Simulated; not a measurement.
SiGe, ordered on the diamond lattice (R-3m) with 4 atoms a cell (r2SCAN geometry), in the program:

Space group R-3m:H (No. 166). a = 3.925 Å, b = 3.925 Å, c = 19.232 Å, α = 90.00°, β = 90.00°, γ = 120.00°
```
atom  site  symmetry       x       y       z
  Si    6c        3m  0.3333  0.6667  0.8528
  Ge    6c        3m  0.0000  0.0000  0.6890
```

G0W0@PBE with 469 empty bands, a screening cutoff of 180 eV and a 4×4×4 mesh (PAW, contour deformation) gives 1.006 eV over the mesh points, from a PBE gap of 0.503 eV; it sums over 487 bands with 501 plane waves in the screening and a wave cutoff of 420 eV. G0W0 here is at a finite number of bands, screening cutoff and k mesh, not at the basis limit. Spin-unpolarised throughout. Whether this structure exists isn't addressed.

(1) Estimate the gap with starting point r2SCAN.

(2) Estimate the gap with empty bands 910, screening cutoff 260 eV.

(3) Estimate the gap with empty bands 194, screening cutoff 100 eV.

## Answers

(1) 1.110 eV (+0.104 eV), from a Kohn-Sham gap of 0.773 eV.

(2) 1.035 eV (+0.029 eV), from a Kohn-Sham gap of 0.503 eV.

(3) 0.916 eV (-0.090 eV), from a Kohn-Sham gap of 0.503 eV.

Spin-orbit coupling is left out.

Run times: 4 timed runs behind this (inputs of 4 atoms) took 40 to 90 s of wall time each, on one NVIDIA H100 GPU, with 2 threads of AMD EPYC 7R13 (Zen 3). The hosts were shared with other jobs. The program was a development build.
